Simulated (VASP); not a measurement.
# SrO: forms and broadenings of the independent-particle spectrum

SrO, P6_3mc (no. 186), 4 atoms in the cell. PBE, independent-particle dielectric function; PAW potentials Sr_sv, O (PBE set).

## Input

INCAR.step1:
```
PREC = Accurate
ENCUT = 460
ISMEAR = 0
SIGMA = 0.02
EDIFF = 1E-8
LASPH = True
KPAR = 4
LWAVE = False
LCHARG = False
LEPSILON = True
```

INCAR.step2, as INCAR.step1 but for:
```
- LWAVE = False
- LEPSILON = True
+ LWAVE = True
+ NBANDS = 64
```

INCAR.step3:
```
PREC = Accurate
ENCUT = 460
ISMEAR = 0
SIGMA = 0.02
EDIFF = 1E-7
LASPH = True
KPAR = 4
LWAVE = False
LCHARG = False
LOPTICS = True
NBANDS = 64
NEDOS = 2000
CSHIFT = 0.1
ALGO = None
NELM = 1
ISTART = 1
```

INCAR.step4, as INCAR.step3 but for:
```
+ LNABLA = True
```

INCAR.step5, as INCAR.step4 but for:
```
- LNABLA = True
+ LPEAD = True
+ IPEAD = 3
```

INCAR.step6, as INCAR.step5 but for:
```
- IPEAD = 3
+ IPEAD = 1
```

INCAR.step7 changes the same tag again: IPEAD = 4.

INCAR.step8, as INCAR.step7 but for:
```
- CSHIFT = 0.1
- LPEAD = True
- IPEAD = 4
+ CSHIFT = 0.05
```

INCAR.step9, as INCAR.step8 but for:
```
- CSHIFT = 0.05
+ CSHIFT = 0.5
```

INCAR.step10 changes the same tag again: CSHIFT = 0.03.

INCAR.step11, as INCAR.step10 but for:
```
- ISMEAR = 0
- CSHIFT = 0.03
+ ISMEAR = -5
+ CSHIFT = 0.1
```

INCAR.step12, as INCAR.step11 but for:
```
- ISMEAR = -5
- SIGMA = 0.02
+ ISMEAR = 0
+ SIGMA = 0.2
```

INCAR.step13, as INCAR.step12 but for:
```
- SIGMA = 0.2
+ SIGMA = 0.02
+ OMEGAMAX = 12
```

INCAR.step14, as INCAR.step13 but for:
```
- OMEGAMAX = 12
+ OMEGAMAX = 60
```

KPOINTS:
```
k-points
0
Gamma
  8 8 6
```

POSCAR:
```
SrO
1.0
    4.2754662656      0.0000000000      0.0000000000
   -2.1377331328      3.7026623990      0.0000000000
    0.0000000000      0.0000000000      5.1555949900
Sr O
2 2
Direct
    0.6666666667      0.3333333333      0.4381277000
    0.3333333333      0.6666666667      0.9381277000
    0.6666666667      0.3333333333      0.9368723000
    0.3333333333      0.6666666667      0.4368723000
```

Commands (each step's output is kept before the next begins):
```
cat potpaw_PBE.64/Sr_sv/POTCAR potpaw_PBE.64/O/POTCAR > POTCAR
cp INCAR.step1 INCAR
mpirun -np 4 vasp_std > vasp.out
rm WAVECAR CHG
cp INCAR.step2 INCAR
mpirun -np 4 vasp_std > vasp.out
cp INCAR.step3 INCAR
mpirun -np 4 vasp_std > vasp.out
cp INCAR.step4 INCAR
mpirun -np 4 vasp_std > vasp.out
cp INCAR.step5 INCAR
mpirun -np 4 vasp_std > vasp.out
cp INCAR.step6 INCAR
mpirun -np 4 vasp_std > vasp.out
cp INCAR.step7 INCAR
mpirun -np 4 vasp_std > vasp.out
cp INCAR.step8 INCAR
mpirun -np 4 vasp_std > vasp.out
cp INCAR.step9 INCAR
mpirun -np 4 vasp_std > vasp.out
cp INCAR.step10 INCAR
mpirun -np 4 vasp_std > vasp.out
cp INCAR.step11 INCAR
mpirun -np 4 vasp_std > vasp.out
cp INCAR.step12 INCAR
mpirun -np 4 vasp_std > vasp.out
cp INCAR.step13 INCAR
mpirun -np 4 vasp_std > vasp.out
cp INCAR.step14 INCAR
mpirun -np 4 vasp_std > vasp.out
```

## Result

- Direct gap on the mesh (eV): 2.63
- Gap on the mesh (eV): 2.63
- Bands: 64

One ground state, settings moved in the last step alone:

| Settings | ε at zero frequency | Mean energy of the absorption, weighted by Im ε (eV) | Time (s) |
|---|---|---|---|
| longitudinal form, CSHIFT 0.1 | 3.56 | 9.93 | 7 |
| transversal form (LNABLA) | 3.44 | 9.94 | 7 |
| finite differences (LPEAD), order 3 | 3.56 | 9.93 | 18 |
| finite differences (LPEAD), order 1 | 3.48 | 10.03 | 11 |
| finite differences (LPEAD), order 4 | 3.56 | 9.93 | 22 |
| CSHIFT 0.5 | 3.55 | 10.04 | 7 |
| tetrahedron method | 3.54 | 9.95 | 8 |
| SIGMA 0.2 | 3.56 | 9.92 | 6 |
| OMEGAMAX 12, which cuts the spectrum short | 2.90 | – | 6 |
| OMEGAMAX 60 | 3.56 | 9.93 | 6 |

The mean energy covers the spectrum up to 20 eV.

On the same mesh, density-functional perturbation theory with local fields gives ε = 3.37.

Limits: The 8×8×6 mesh is coarse for a spectrum: peaks stand apart that a denser mesh merges; ε and the spectrum are means over the tensor's diagonal, which can differ by direction here.

VASP 6.6.1 took 516 s on 4 cores (Intel Xeon Platinum 8488C (Sapphire Rapids)), a shared host.
